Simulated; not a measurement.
The cell is a computed one, relaxed with DFT PBE, scalar-relativistic, plane waves, PAW, from a structure search; it needn't be the ground state.

Space group R-3m:H (No. 166). a = 4.053 Å, b = 4.053 Å, c = 25.020 Å, α = 90.00°, β = 90.00°, γ = 120.00°
| atom | site | symmetry | x | y | z |
| --- | --- | --- | --- | --- | --- |
| Sn | 6c | 3m | 0.6667 | 0.3333 | 0.9342 |
| Ge | 6c | 3m | 0.3333 | 0.6667 | 0.8564 |
| Ge | 3a | -3m | 0.0000 | 0.0000 | 0.0000 |

Kinematic powder pattern with Cu Kα radiation (1.5418 Å), neutral-atom form factors and the Lorentz–polarisation factor, no thermal motion; peaks from 8° to 90° over 1 % of the strongest.

**Question.** What powder pattern does it give?

**Answer.** The strongest line lies at 31.12°.

| 2θ (°) | d (Å) | I (%) |
| --- | --- | --- |
| 25.63 | 3.476 | 3.0 |
| 26.37 | 3.380 | 1.0 |
| 29.17 | 3.061 | 7.4 |
| 31.12 | 2.874 | 100 |
| 32.20 | 2.780 | 4.0 |
| 35.86 | 2.504 | 1.6 |
| 44.47 | 2.037 | 34 |
| 44.72 | 2.026 | 38 |
| 54.29 | 1.690 | 1.4 |
| 55.06 | 1.668 | 5.1 |
| 55.48 | 1.656 | 20 |
| 56.17 | 1.638 | 5.3 |
| 57.90 | 1.593 | 3.9 |
| 64.08 | 1.453 | 1.4 |
| 64.90 | 1.437 | 11 |
| 69.22 | 1.357 | 1.1 |
| 72.89 | 1.298 | 1.3 |
| 73.54 | 1.288 | 13 |
| 73.91 | 1.282 | 17 |
| 76.00 | 1.252 | 1.8 |
| 77.41 | 1.233 | 2.4 |
| 81.72 | 1.178 | 4.1 |
| 82.25 | 1.172 | 12 |
| 82.43 | 1.170 | 6.7 |

Run time: one of the runs behind this, the PBE cell relaxation (5 atoms in its input), took 3.1 min (wall time) on one thread of Intel Xeon 6975P-C (Granite Rapids), with a peak memory of 0.9 GiB. Launch command: `dft run input.yaml --threads 1 --pin off --max-ram 2560MiB --backend cpu --events-out ev --progress --plain --runs-dir out`. The host was shared, so the time is rough. The program was a development build.
